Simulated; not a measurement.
## A series in volume per atom on HfPt

Results calculated with an electronic-structure code, not measured. Plane-wave density functional theory, PAW datasets, Gaussian smearing 0.05 eV: one cell in which all forces lie under 0.002 eV/angstrom; stress (xx yy zz yz xz xy) and pressure positive in compression; site moments are of spin alone; formation energy from the elements run alike, uncorrected.

Cell of the first row (space group Pm-3m, No. 221):
```
HfPt
1.0
      3.2407     0.0000     0.0000
      0.0000     3.2407     0.0000
      0.0000     0.0000     3.2407
Hf Pt
1 1
Direct
  0.00000 0.00000 0.00000
  0.50000 0.50000 0.50000
```

Settings of every row: paw set soft_2; functional PBE; spin treatment none; moment partition spheres; spin axis none; wave cutoff 420 eV; k mesh 10x10x10; SCF start atoms; lower state search light; symmetry use detected.

Atom first moment, atom hubbard u: 0 on all atoms.

Limits: formation energy without spin-orbit coupling on heavy elements.

| row | volume per atom (Å³) | pressure (GPa) | formation energy (eV per atom) | energy above relaxed cell (meV per atom) |
| --- | --- | --- | --- | --- |
| 1 | 17.018 | 18.30 | -0.8733 | 80.13 |
| 2 | 17.497 | 11.61 | -0.9178 | 35.58 |
| 3 | 17.775 | 8.13 | -0.935 | 18.43 |
| 4 | 18.145 | 3.88 | -0.9489 | 4.53 |
| 5 | 18.515 | 0.06 | -0.9534 | 0 |
| 6 | 18.885 | -3.36 | -0.9495 | 3.88 |
| 7 | 19.06 | -4.85 | -0.945 | 8.34 |
| 8 | 19.256 | -6.43 | -0.9381 | 15.25 |
| 9 | 19.811 | ? | ? | ? |
| 10 | 20.367 | -13.78 | -0.8663 | 87.06 |

Question: what pressure and formation energy should row 9 give?

Worked fit of pressure. Take u = (V_r/V)^(2/3) − 1 with V_r = 18.515 Å³ an atom, which is twice the finite (Eulerian) strain; such expansions in the strain, on which the Birch-Murnaghan equation of state is built, carry the rest volume and the bulk modulus. The shown rows have u = 0.05782, 0.03842, 0.02757, 0.01355, 0, -0.0131, -0.01915, -0.02582, -0.06158. Least squares give pressure = 0.066 + 271.47 × u + 757.9 × u² GPa; a straight line predicts inner rows, each left out in turn, worse (root mean square 0.72 against 0.0061 GPa). The rows lie off it by 0.00, 0.00, 0.00, 0.00, -0.01, 0.00, 0.00, 0.01, 0.00. The pressure vanishes at u = -0.0002, or V = 18.52 Å³ an atom, and there the bulk modulus at fixed shape and fractions is B = −V dP/dV = (2/3)(1 + u) dP/du = 181 GPa. The withheld row has u = -0.0441, so the fit gives 0.066 + 271.47 × (-0.0441) + 757.9 × (-0.0441)² = -10.43 GPa.

The calculation gave -10.42 GPa. The fit lies 0.01 GPa (0.031 % of the column's range) below it, one unit of the last digit.

Worked fit of formation energy. Take u = (V_r/V)^(2/3) − 1 with V_r = 18.515 Å³ an atom, which is twice the finite (Eulerian) strain; such expansions in the strain, on which the Birch-Murnaghan equation of state is built, carry the rest volume and the bulk modulus. The shown rows have u = 0.05782, 0.03842, 0.02757, 0.01355, 0, -0.0131, -0.01915, -0.02582, -0.06158. Least squares give formation energy = −0.95333 + 0.0145 × u + 23.454 × u² + 4.3 × u³ eV per atom; a parabola predicts inner rows, each left out in turn, worse (root mean square 0.00024 against 9e-05 eV per atom). The rows lie off it by 0.0000, 0.0001, 0.0000, -0.0001, -0.0001, 0.0000, 0.0000, 0.0000, 0.0000. The withheld row has u = -0.0441, so the fit gives −0.95333 + 0.0145 × (-0.0441) + 23.454 × (-0.0441)² + 4.3 × (-0.0441)³ = -0.9087 eV per atom.

The calculation gave -0.9086 eV per atom. The fit lies 0.0001 eV per atom (0.11 % of the column's range) below it, one unit of the last digit.

The other values of row 9: energy above relaxed cell 44.75 meV per atom.

Cost: 10 timed runs behind this (PBE single point; inputs of 2 atoms) took 1.1 to 1.7 s of wall time each (median 1.2 s), on 2 threads of Arm Neoverse V2. Launch command: `dft run input.yaml --threads 2 --pin off --max-ram 2662MiB --backend cpu --events-out ev --progress --plain --runs-dir out`. The hosts were shared with other jobs. The program was a development build.
